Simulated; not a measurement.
# Two states of CuRuO$_{2}$

```xyz
4
Lattice="1.5908 2.7719 0.0263 -1.6582 2.8108 0.0340 0.0105 -1.8063 5.0355" Properties=species:S:1:pos:R:3 pbc="T T T"
Cu   -1.3521    2.8187    0.0702
Ru    0.0647    1.6859    2.5337
O    -0.0466   -0.0712    1.5736
O    -0.1080    3.8447    3.3924
```

Single point with PBE, with U_eff = 4.28 eV on Cu d, U_eff = 1.91 eV on Ru d (all-electron-ortho-atomic projectors). Cutoff 420 eV, PAW datasets, 7×6×4 Γ-centred k mesh, tetrahedron filling.

State A: no moments (no spin polarisation). State B: Ru2 up (collinear spin).

Problem. Compare the two self-consistent states.

Solution. State B is lower by 25.7 meV an atom at zero smearing.

| state | free energy (meV/atom) | largest moment in a small sphere (μB) | net moment (μB/cell) | gap on mesh (eV) | pressure (GPa) | largest force (eV/Å) |
| --- | --- | --- | --- | --- | --- | --- |
| A | 25.7 | 0.00 | 0.00 | metal | 30.0 | 7.65 |
| B | 0.0 | 0.49 | 1.00 | 0.16 | 32.2 | 7.67 |

Origin: a cell with some sites substituted, so it need not be a known compound. Caveats: empty levels are not fully converged; an odd or shifted mesh can miss the band edges, so this level's true gap may be smaller; atoms or cell far from equilibrium; forces and stress under tetrahedra may miss the slope of the energy; odd electron count without spin polarisation, so a magnetic state may lie lower; the k mesh is coarse if the cell is a metal.

Time and hardware: of two timed runs behind this (inputs of 4 atoms), the shorter took 36 s of wall time and the longer 56 s, on one thread (processor not recorded). The program was a development build.
